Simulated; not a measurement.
# Lu, dhcp: geometry optimisation

These are results of an electronic-structure code, DFT, r2SCAN, plane waves (500 eV) with PAW, scalar-relativistic, not measurements. The PAW files were generated under PBE, with cores re-solved for the functional.

k-point mesh 10×10×3, Fermi-Dirac smearing 0.1 eV, no spin polarisation. Cell and atoms relax.

Starting structure:

```xyz
4
Lattice="3.4681 0.0000 0.0000 -1.7341 3.0035 0.0000 0.0000 0.0000 11.3269" Properties=species:S:1:pos:R:3 pbc="T T T"
Lu    0.0000    0.0000    0.0000
Lu    0.0000    0.0000    5.6634
Lu    0.0000    2.0023    2.8317
Lu    1.7341    1.0012    8.4952
```

**Question.** What cell does the relaxation end in?

**Answer.** P6_3/mmc with a = 3.479 Å, c = 11.112 Å (c/a = 3.194); 29.12 Å³ per atom against 29.50 at the start (-1.3 %).

**Question.** How much energy does the relaxation gain?

**Answer.** 2.4 meV per atom.

Time and hardware: the r2SCAN relaxation behind this (4 atoms in its input) took 3 min on one thread of Intel Xeon Platinum 8259CL (Skylake/Cascade Lake). The host was shared, and the program was a development build.
